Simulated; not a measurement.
All numbers below come from an electronic-structure code, DFT PBE, scalar-relativistic, plane waves, PAW. Settings: cutoff 420 eV, Γ-centred meshes spaced at most about 0.3 Å⁻¹, and about 0.25 Å⁻¹ or finer for metals (2π included), Gaussian smearing. No spin polarisation.

All energies are static (0 K, no zero-point motion).

Two forms of ScAs4 were relaxed alike.

A.

```
CELL_PARAMETERS angstrom
-3.70544 3.70544 1.82437
3.70544 -3.70544 1.82437
3.70544 3.70544 -1.82437
ATOMIC_POSITIONS crystal
Sc 0.00000 0.00000 0.00000
As 0.64463 0.19801 0.84264
As 0.35537 0.80199 0.15736
As 0.19801 0.35537 0.55338
As 0.80199 0.64463 0.44662
```

B.

```
CELL_PARAMETERS angstrom
-4.26365 4.26365 1.62013
4.26365 -4.26365 1.62013
4.26365 4.26365 -1.62013
ATOMIC_POSITIONS crystal
Sc 0.50000 0.50000 0.00000
As 0.50000 0.81722 0.31722
As 0.50000 0.18278 0.68278
As 0.81722 0.50000 0.31722
As 0.18278 0.50000 0.68278
```

Question: Which would you expect to be lower, and how large is the difference?

Answer: A is lower, by 0.54 eV/atom. A has space group I4/m (No. 87), 20.0 Å³/atom and no gap on its mesh; B has space group I4/mmm (No. 139), 23.6 Å³/atom and no gap. Counting As atoms around Sc (those within 1.25 times the shortest such distance or 1.15 times the sum of covalent radii, 1.27 where that leaves under three), A has Sc 12 and B has Sc 4. A holds As–As chains (shortest 2.52 Å); in B the shortest As–As distance is 2.74 Å, near bonding range too. The denser one is the lower, and pressure would at first widen the difference. In A, Sc has 12 As at 3.01–3.08 Å and 2 Sc at 3.65 Å; As is surrounded by 2 As at 2.52 Å and 3 Sc at 3.01–3.08 Å. In B, Sc has 4 As at 2.71 Å and 2 Sc at 3.24 Å; As is surrounded by 1 Sc at 2.71 Å, 4 As at 2.74 Å and 3 As at 3.12–3.24 Å. Both come from invented guesses.

Cells relaxed within their symmetry can be saddle points.
